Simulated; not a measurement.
Method: DFT PBE, scalar-relativistic, plane waves, PAW. All cells share a 420 eV cutoff and Γ-centred k meshes spaced at most about 0.3 Å⁻¹ (about 0.25 or finer for metals, 2π included). No spin polarisation.

These are static total energies at zero pressure.

Two relaxed structures of BaGa2S2:

A.

```yaml
crystal:
  lattice:
    - [4.49969, -3.72509, 0.00000]
    - [4.49969, 3.72509, 0.00000]
    - [-2.26750, 0.00000, 4.08720]
  atoms:
    - { symbol: Ba, position: [0.94332, 0.94332, 0.58985] }
    - { symbol: Ga, position: [0.56678, 0.56678, 0.83367] }
    - { symbol: Ga, position: [0.44496, 0.44496, 0.21929] }
    - { symbol: S, position: [0.01494, 0.53221, 0.92618] }
    - { symbol: S, position: [0.53221, 0.01494, 0.92618] }
```

B.

```yaml
crystal:
  lattice:
    - [4.37637, -3.80517, 0.00000]
    - [4.37637, 3.80517, 0.00000]
    - [-1.73214, 0.00000, 4.26378]
  atoms:
    - { symbol: Ba, position: [0.00000, 0.00000, 0.50000] }
    - { symbol: Ga, position: [0.43560, 0.43560, 0.19694] }
    - { symbol: Ga, position: [0.56440, 0.56440, 0.80306] }
    - { symbol: S, position: [0.50000, 0.00000, 0.00000] }
    - { symbol: S, position: [0.00000, 0.50000, 0.00000] }
```

Problem. Which form is favoured at zero pressure, and by what margin per atom?

Solution. A is lower, by 98 meV/atom. A has space group Cm (No. 8), 27.4 Å³/atom and a gap of 0.44 eV on its mesh; B has space group C2/m (No. 12), 28.4 Å³/atom and no gap. Counting S atoms around Ba and Ga (those within 1.25 times the shortest such distance or 1.15 times the sum of covalent radii), A has Ba 6, Ga 2 and B has Ba 4, Ga 2. The denser one is the lower, and pressure would at first widen the difference. In A, Ba is surrounded by 6 S at 3.22–3.25 Å, 1 Ga at 3.51 Å and 7 Ga at 3.90–4.11 Å; around Ga on its first site lie 2 S at 2.47 Å, 2 Ga at 2.52–2.53 Å, 2 S at 3.46 Å, 1 Ba at 3.51 Å and 3 Ba at 3.90–4.07 Å; S is surrounded by 2 Ga at 2.43–2.47 Å and 3 Ba at 3.22–3.25 Å; 1 more site not described. In B, Ba is surrounded by 4 S at 3.15 Å; Ga has 2 S at 2.44 Å and 2 Ga at 2.47–2.59 Å; S has 2 Ga at 2.44 Å and 2 Ba at 3.15 Å. Origin: A, invented, then shaken at random and relaxed again; B, invented.

Kohn–Sham gaps at this level usually fall short of measured ones. A magnetic state wasn't ruled out in cells without spin, among them C2/m. Cells relaxed within their symmetry can be saddle points.
